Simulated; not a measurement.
An input:

```yaml
crystal:
  lattice:
    - [-1.4636513664, 1.4636513664, 1.4636513664]
    - [1.4636513664, -1.4636513664, 1.4636513664]
    - [1.4636513664, 1.4636513664, -1.4636513664]
  atoms:
    - { symbol: V, position: [0.0, 0.0, 0.0] }
hamiltonian:
  xc: lda
  pseudopotentials:
    kind: paw
    paw:
      V: "pseudopotentials/V.paw"
basis:
  ecutwfc: 420
  fft_grid_basis: typed
kpoints:
  mp_grid: { grid: [15, 15, 15], shift: [0, 0, 0] }
magnetization:
  spin_polarized: false
scf:
  occupations: { method: gaussian, width: 0.2 }
  lower_state_search: "off"
output:
  stress: true
```

and its output:

```
Warning: the record states the generating functional pbe (its physics header spells it `PBE`), which answers neither for hamiltonian.xc's functional nor for the lda family's — results may be inconsistent (PPs are generated against a specific XC)
Engine: dft, aarch64-unknown-linux-gnu
Pseudopotentials: kind: paw
Pseudopotential: V, paw, valence charge 13, recommended cutoff 420 eV (normal) 
Functional definition: SPW92
  exchange = slater_x
  correlation = pw_c
Crystal: 1 atoms, lattice volume = 12.542 Å³
Basis set: ecut = 420 eV, 225 PW (Γ)
Bands: 11, of which v1, the nominal top of the filled ones, is band 7 counted from 1 (6 counted from 0)
Symmetry: 48 space group operations
Space group: Im-3m (ITA 229), of the structure as read, at distance tolerance 2.3e-5 Å
k-points: 120 of 3375
Non-local potential: V, projectors of the file, l = 0: 3, l = 1: 2, l = 2: 3, l = 3: 1
PAW form: soft (Blöchl's): semilocal exchange-correlation on the pseudo side does not see the compensation charge
PAW frozen core: V, regenerated for the run's functional, and the local potential with it (the file was generated under x = pbe(κ = 0.804, μ = 0.2195149727645171), c = pbe(β = 0.06672455060314922))
PAW one-centre angular grid: V, 590 points (default); XC on 64 Gauss nodes
Initial density: superposition of atomic densities (neutral atoms: chi_scale 0, normalization atom), corrected by the library's trained network
Initial wavefunctions: pseudopotential atomic-orbital guess
Functional: x = slater, c = lda
SCF iter   1: F=—  HF=-2860.475580 eV  |F-HF|=—  |Δ(HF+E_count)|=         —  Δρ=8.72e-3  dr2=2.18e-3  ethr=1.77e-3  ⟨swp⟩=4.1  Hψ=6685  notcnv=0
SCF iter   2: F=—  HF=-2860.475185 eV  |F-HF|=—  |Δ(HF+E_count)|=   3.95e-4  Δρ=4.05e-3  dr2=5.02e-4  ethr=1.68e-5  ⟨swp⟩=1.0  Hψ=2280  notcnv=0
SCF iter   3: F=—  HF=-2860.475190 eV  |F-HF|=—  |Δ(HF+E_count)|=   4.55e-6  Δρ=1.53e-3  dr2=2.07e-4  ethr=3.86e-6  ⟨swp⟩=2.2  Hψ=1632  notcnv=0
SCF iter   4: F=—  HF=-2860.475118 eV  |F-HF|=—  |Δ(HF+E_count)|=   7.19e-5  Δρ=7.48e-5  dr2=1.35e-7  ethr=1.59e-6  ⟨swp⟩=2.9  Hψ=2147  notcnv=0
SCF iter   5: F=—  HF=-2860.475117 eV  |F-HF|=—  |Δ(HF+E_count)|=   1.11e-6  Δρ=1.52e-5  dr2=5.92e-9  ethr=1.03e-9  ⟨swp⟩=1.5  Hψ=1404  notcnv=0
SCF iter   6: F=-2860.475117 eV  HF=-2860.475117 eV  |F-HF|=2.96e-11  |Δ(HF+E_count)|=  1.17e-10  Δρ=8.52e-7  dr2=4.46e-11  ethr=4.56e-11  ⟨swp⟩=1.9  Hψ=3588  notcnv=0
SCF 1 converged in 6 iterations: F = -2860.475117 eV  dr2 = 4.46e-11
SCF converged after 6 iterations
Free energy (F): -2860.475117 eV
Harris-Foulkes:  -2860.475117 eV  (|F-HF|=2.96e-11)
Internal energy: -2860.444477 eV  (E = F + TS)
E sigma→0 (E₀):  -2860.459797 eV
Entropy (-TS):   -0.030640 eV (-30.640 meV/atom)
Fermi energy:    17.626776 eV
--- Per-component energies (eV) ---
  E_band       = -126.951554
  E_kinetic    = 338.372053
  E_local      = -848.216851  (includes V_loc(G=0)·N_el)
  E_nonlocal   = -40.346061
  E_hartree    = 394.243342
  E_xc         = -130.076977
  E_vxc        = -165.857662  (∫ρ·V_xc dr)
  E_paw        = -1062.073422  (= ΣΔE_a)
  E_vpaw       = -199.389720  (= ΣTr[D̂ρ^β])
  E_aug_tail   = 0.000252  (compensation charges beyond the density's cutoff)
  E_ewald      = -1512.692962
  E_core_change = 0.346150  (= ΣΔE_core)
  E_smearing   = -0.030640  (= −TS)
  E_closure    = 0.000000  (closes the sum)
  Σ components = -2860.475117   (vs F -2860.475117, Δ=0.00e0)
--- Stress (GPa, compression-positive) ---
       -0.144898      -0.000000       0.000000
       -0.000000      -0.144898      -0.000000
        0.000000      -0.000000      -0.144898
  P = ⅓ Tr σ = -0.1449 GPa (-1.449 kbar)
```

Command:

```sh
dft run input.yaml --threads 2 --pin off --max-ram 5120MiB --backend cpu --events-out ev --progress --plain --runs-dir out
```

On 2 threads of Arm Neoverse V2 (shared host) this took about 0.58 s of wall time and 0.96 s of CPU time, with 0.26 GiB at the peak.
